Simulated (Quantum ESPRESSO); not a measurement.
Al2Cl:

```
Al Cl
1.0
     0.00000    2.96262    2.96262
     2.96262    0.00000    2.96262
     2.96262    2.96262    0.00000
Al Cl
2 1
Direct
  0.25000 0.25000 0.25000
  0.75000 0.75000 0.75000
  0.00000 0.00000 0.00000
```

The cell was built by a generator and needn't be a form met in nature.

- Program: Quantum ESPRESSO 7.5
- Task: phonons
- Functional: rPW86PBE
- Dispersion: rVV10
- Potentials or basis: SPMS 1.0 PBE
- Cutoff: 707 eV
- Density cutoff: 2830 eV
- k mesh: 6 × 6 × 6, shifted
- Occupations: fermi-dirac, width 0.05 eV
- Spin: no spin polarisation
- rVV10 parameter b: 6.3
- Mixing beta: 0.5
- Most SCF iterations: 120
- SCF threshold: 6e-10 Ry

The cell and the atoms were relaxed first, to 30.01 Å³/atom (a = 5.031 Å, b = 5.031 Å, c = 5.031 Å, α = 60.00°, β = 60.00°, γ = 60.00°), and the response was taken there.

Q: Which optical modes does the crystal have at the zone centre, and which show in infrared and Raman spectra?

A: The optical modes are T1u + T2g. Infrared active: T1u. Raman active: T2g.

Optical modes at Γ, degenerate ones joined:
| cm⁻¹ | components | symmetry | active in |
| --- | --- | --- | --- |
| 145i | 3 | T1u | IR |
| 54i | 3 | T2g | Raman |

Caveat: the k mesh is coarse; the potentials were made for another functional, which shifts forces and pressure; some modes are imaginary; the volume moved by over 15 % at a fixed basis, so the end points are rough; an odd number of electrons without spin polarisation forces a metal; a magnetic or distorted state may lie lower; pairwise dispersion overbinds metals, which lowers pressure and volume.

The Quantum ESPRESSO run behind this took 10 min of wall time on one thread of Arm Neoverse V2. The host was shared with other jobs.
